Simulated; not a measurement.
Theory: DFT PBE, scalar-relativistic, plane waves, PAW. All cells share a 420 eV cutoff and Γ-centred k meshes spaced at most about 0.3 Å⁻¹ (about 0.25 or finer for metals, 2π included). No spin polarisation in the final relaxations.

These are static total energies at zero pressure.

Two forms of Cu3Sn2 were relaxed alike.

A.

```yaml
crystal:
  lattice:
    - [1.61474, 0.93227, 9.97271]
    - [-1.61474, 0.93227, 9.97271]
    - [0.00000, -1.86454, 9.97271]
  atoms:
    - { symbol: Cu, position: [0.30511, 0.30511, 0.30511] }
    - { symbol: Cu, position: [0.50000, 0.50000, 0.50000] }
    - { symbol: Cu, position: [0.69489, 0.69489, 0.69489] }
    - { symbol: Sn, position: [0.90323, 0.90323, 0.90323] }
    - { symbol: Sn, position: [0.09677, 0.09677, 0.09677] }
```

B.

```yaml
crystal:
  lattice:
    - [2.33528, -2.29345, 0.00000]
    - [2.33528, 2.29345, 0.00000]
    - [-0.98063, 0.00000, 8.24291]
  atoms:
    - { symbol: Cu, position: [0.76529, 0.76529, 0.56181] }
    - { symbol: Cu, position: [0.23471, 0.23471, 0.43819] }
    - { symbol: Cu, position: [0.00000, 0.00000, 0.00000] }
    - { symbol: Sn, position: [0.64048, 0.64048, 0.22306] }
    - { symbol: Sn, position: [0.35952, 0.35952, 0.77694] }
```

Question: Which would you expect to be lower, and how large is the difference?

Answer: B is lower, by 68 meV/atom. A has the tetradymite type, space group R-3m (No. 166), 18.0 Å³/atom and no gap on its mesh; B has space group C2/m (No. 12), 17.7 Å³/atom and no gap. Counting all near atoms (those within 1.25 times the shortest distance at each site; a plus sign parts nearer from farther groups; a slash parts the counts of unlike sites), A has Cu 3+3/6+6, Sn 6+6 and B has Cu 9/2+4+4, Sn 12. Even the lower one lies +0.16 eV/atom against the reference forms of the elements (uncorrected), so neither is stable at this level. In A, Cu on a site of symmetry 3m is surrounded by 3 Cu at 2.52 Å, 3 Sn at 2.77 Å and 6 Cu at 3.23 Å; Cu on a site of symmetry -3m is surrounded by 6 Sn at 2.80 Å and 6 Cu at 3.23 Å; Sn is surrounded by 6 Cu at 2.77–2.80 Å and 6 Sn at 3.23 Å. In B, Cu on a site of symmetry m has 4 Cu at 2.51–2.57 Å, 4 Sn at 2.75–2.91 Å, 1 Sn at 3.12 Å and 4 Cu at 3.27 Å; Cu on a site of symmetry 2/m has 2 Sn at 2.64 Å, 4 Sn at 2.97 Å, 4 Cu at 3.27 Å and 2 Sn at 3.33 Å; Sn is surrounded by 8 Cu at 2.64–3.12 Å, 4 Sn at 3.27 Å and 1 Cu at 3.33 Å. Both come from invented guesses.

Cells relaxed within their symmetry can be saddle points.

Of two of the runs behind this (PBE cell relaxation; inputs of 5 atoms), the shorter took 2.8 min of wall time and the longer 7 min, on one thread of Intel Xeon 6975P-C (Granite Rapids). Launch command: `dft run input.yaml --threads 1 --pin off --max-ram 2560MiB --backend cpu --events-out ev --progress --plain --runs-dir out`. The hosts were shared with other jobs. The program was a development build.
